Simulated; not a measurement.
**Could CsAs exist in this structure?**

Plane-wave DFT with scalar-relativistic PAW potentials. The crystal relaxes under LDA to Pm-3m with a = 4.069 Å, 33.69 Å³/atom. No spin polarisation. The structure is a made-up candidate, not known to be the stable one.

```cif
data_structure
_symmetry_space_group_name_H-M 'Pm-3m'
_symmetry_Int_Tables_number 221
_cell_length_a 4.0694
_cell_length_b 4.0694
_cell_length_c 4.0694
_cell_angle_alpha 90.000
_cell_angle_beta 90.000
_cell_angle_gamma 90.000
_cell_volume 67.39
loop_
_atom_site_label
_atom_site_type_symbol
_atom_site_symmetry_multiplicity
_atom_site_Wyckoff_symbol
_atom_site_fract_x
_atom_site_fract_y
_atom_site_fract_z
_atom_site_occupancy
Cs1 Cs 1 a 0.00000 0.00000 0.00000 1
As1 As 1 b 0.50000 0.50000 0.50000 1
```

**Question.** Test it against the elements, against displacements at the zone centre and against strain.

**Answer.**
- Energy over the elements: 0.243 eV/atom (LDA, standard states in the same functional, gases uncorrected)
- Optical modes at Γ: all 3 real, at 109 cm⁻¹ (LDA, no gap at this level, so no LO-TO term)
- Least eigenvalue of the elastic tensor: -32 GPa (LDA, smearing 0.15 eV on a cell relaxed with it; where the run has no gap this value hangs on mesh and smearing)

It fails: it lies above its elements; a homogeneous strain lowers the energy. As a saddle point it would distort to lower symmetry at 0 K, though thermal motion sometimes holds such a structure on average at high temperature.

Spin-orbit coupling is left out, which matters for the bands of heavy elements.

Run times: 5 timed runs behind this took 1.7 to 98 s of wall time each (median 7.6 s), on 1 to 4 threads (processor not recorded). For example: LDA cell relaxation (2 atoms), 7.6 s on one thread; LDA phonon run, 34 s on one thread; LDA elastic-constant run (2 atoms), 98 s on one thread. This isn't a like-for-like benchmark. The program was a development build.
